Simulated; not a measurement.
Computed with an electronic-structure code, DFT PBE, scalar-relativistic, plane waves, PAW. All cells share a 420 eV cutoff and Γ-centred k meshes spaced at most about 0.3 Å⁻¹ (about 0.25 or finer for metals, 2π included). No spin polarisation.

Temperature and zero-point effects are left out.

Compare these two cells of Si₃Sn, each relaxed at this level.

A. Space group P-6m2 (No. 187), hexagonal, a = 3.569 Å, c = 7.139 Å. Si on a site of symmetry 3m has 3 Si at 2.49 Å, 1 Si at 2.79 Å and 3 Sn at 3.00 Å; Si on a site of symmetry -6m2 has 6 Si at 2.49 Å, 6 Si at 3.57 Å and 2 Sn at 3.57 Å; Sn has 6 Si at 3.00 Å, 6 Sn at 3.57 Å and 2 Si at 3.57 Å.

B. Space group Pm-3n (No. 223), cubic, a = 5.320 Å. Around Si lie 2 Si at 2.66 Å, 4 Sn at 2.97 Å and 8 Si at 3.26 Å; Sn has 12 Si at 2.97 Å.

Question: Which would you expect to be lower, and how large is the difference?

Answer: A is lower, by 0.31 eV/atom. A has space group P-6m2 (No. 187), 19.7 Å³/atom and no gap on its mesh; B has the A15 type, space group Pm-3n (No. 223), 18.8 Å³/atom and no gap. Counting Si atoms around Sn (those within 1.25 times the shortest such distance or 1.15 times the sum of covalent radii; a plus sign parts nearer from farther groups; the shortest distance is added where it is long for a bond), A has Sn 6+2 from 3.0 Å and B has Sn 12 from 3.0 Å. The lower one is the more open, so pressure narrows the difference. Even the lower one lies +0.37 eV/atom against the reference forms of the elements (uncorrected), so neither is stable at this level. Both come from invented guesses. The lowest form computed isn't among them: it has space group P4/nmm (No. 129), 20.7 Å³/atom and lies 18 meV/atom below the best shown.

Cells relaxed within their symmetry can be saddle points. Some structure types and database cells were kept out of the candidates from the start, so a known form may be missing.
